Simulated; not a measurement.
Level of theory: DFT PBE, scalar-relativistic, plane waves, PAW. All cells share a 420 eV cutoff and Γ-centred k meshes spaced at most about 0.3 Å⁻¹ (about 0.25 or finer for metals, 2π included). No spin polarisation.

These are static total energies at zero pressure.

Question: Which of these relaxed structures of PdPtS3 is the lowest in energy?
A.

Space group P-6m2 (No. 187). a = 3.890 Å, b = 3.890 Å, c = 8.948 Å, α = 90.00°, β = 90.00°, γ = 120.00°
```csv
atom,site,symmetry,x,y,z
Pd,1a,-6m2,0.0000,0.0000,0.0000
Pt,1f,-6m2,0.6667,0.3333,0.5000
S,2h,3m.,0.3333,0.6667,0.8833
S,1b,-6m2,0.0000,0.0000,0.5000
```

B.

Space group P6_3/mmc (No. 194). a = 5.723 Å, b = 5.723 Å, c = 6.874 Å, α = 90.00°, β = 90.00°, γ = 120.00°
```
atom  site  symmetry       x       y       z
  Pd    2d      -6m2  0.6667  0.3333  0.2500
  Pt    2a      -3m. 0.0000  0.0000  0.0000
   S    6h       mm2  0.8320  0.6639  0.7500
```

C.

Space group Pm-3m (No. 221). a = 4.629 Å, b = 4.629 Å, c = 4.629 Å, α = 90.00°, β = 90.00°, γ = 90.00°
```
atom  site  symmetry       x       y       z
  Pd    1b      m-3m  0.5000  0.5000  0.5000
  Pt    1a      m-3m  0.0000  0.0000  0.0000
   S    3c    4/mm.m  0.5000  0.5000  0.0000
```

Answer: A. The next of these, B, lies 96 meV/atom higher. Forms: A P-6m2; B P6_3/mmc; C cubic perovskite type, Pm-3m. Counting S atoms around Pd and Pt (those within 1.25 times the shortest such distance or 1.15 times the sum of covalent radii; the shortest distance is added where it exceeds 1.18 times the sum of covalent radii): A has Pd 6, Pt 3; B has Pd 6, Pt 6; C has Pd 6, Pt 12 from 3.3 Å. A holds S–S pairs (shortest 2.09 Å) (bonds between like non-metal atoms; other contacts aren't counted). All come from invented guesses. Even the lowest of the cells shown lies +0.12 eV/atom against the elements.

No dispersion correction is applied, so the spacing and binding between layers, chains or molecules are poorly described (P-6m2), and this can change margins and order among such cells. These runs have no spin–orbit coupling, which can matter for Pt. Cells relaxed within their symmetry can be saddle points. Some candidate types were left out of the draw beforehand, so a known form may be missing.
